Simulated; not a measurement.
All numbers below come from an electronic-structure code, DFT PBE, scalar-relativistic, plane waves, PAW. Cutoff 420 eV, Γ-centred meshes of about 0.25 Å⁻¹ or finer for metals and 0.3 Å⁻¹ for insulators (2π included), Gaussian smearing. No spin polarisation.

Relaxed structures of Be3ZnSe, with energies over the first row. Coordination counts Be or Zn atoms around Se (for each partner element, those within 1.25 times its shortest distance or 1.15 times the sum of covalent radii, where it is the nearest in units of that sum or under 1.3; a plus sign parts groups by distance over the sum of covalent radii; a slash parts the counts of unlike sites).

```
#  form                    sites  V (Å³/atom)  coordination  ΔE (meV/atom)
1  Pmmn  Be 4e, 2b; Zn 2a; Se 2b         14.1          Se 7              0
2  I4mm  Be 4b, 2a; Zn 2a; Se 2a         13.5        Se 4+1             13
```

A further structure, relaxed alike:

Space group P3m1 (No. 156). a = 3.662 Å, b = 3.662 Å, c = 11.972 Å, α = 90.00°, β = 90.00°, γ = 120.00°
```
atom  site  symmetry       x       y       z
  Be    1c       3m. 0.6667  0.3333  0.0883
  Be    1c       3m. 0.6667  0.3333  0.4808
  Be    1c       3m. 0.6667  0.3333  0.6851
  Be    1a       3m. 0.0000  0.0000  0.3587
  Be    1a       3m. 0.0000  0.0000  0.7319
  Be    1b       3m. 0.3333  0.6667  0.6369
  Zn    1a       3m. 0.0000  0.0000  0.5486
  Zn    1b       3m. 0.3333  0.6667  0.8250
  Se    1c       3m. 0.6667  0.3333  0.2839
  Se    1b       3m. 0.3333  0.6667  0.0327
```

Q: Place it among the others.

A: It is the lowest, 155 meV/atom below row 1, with space group P3m1 (No. 156) and 13.9 Å³/atom. Counting Be or Zn atoms around Se, this cell has Se 4/5 and row 1 has Se 7. Around Be on its first site lie 4 Se at 2.22–2.34 Å; Be on its second site has 3 Zn at 2.26 Å, 1 Se at 2.36 Å, 4 Be at 2.45–2.57 Å and 3 Be at 2.82 Å; around Zn on its first site lie 8 Be at 2.20–2.36 Å and 3 Be at 2.67 Å; Se on its first site has 5 Be at 2.30–2.36 Å; 6 more sites not described.

The k mesh leaves some 4 meV/atom of noise in the energy of each metallic cell. With atoms moved at random, the further cell came back. Row 1 and row 2 had no clear such test and can be saddle points. Some candidate types were left out of the draw beforehand, so a known form may be missing.

Cost: 3 of the runs behind this (PBE cell relaxation; inputs of 5 to 10 atoms) needed 3.9 to 7.8 min of wall time each, on one thread of AMD EPYC 7R43 (Zen 3). Launch command: `dft run input.yaml --threads 1 --pin off --max-ram 2560MiB --backend cpu --events-out ev --progress --plain --runs-dir out`. The hosts were shared, so the times are rough. The program was a development build.
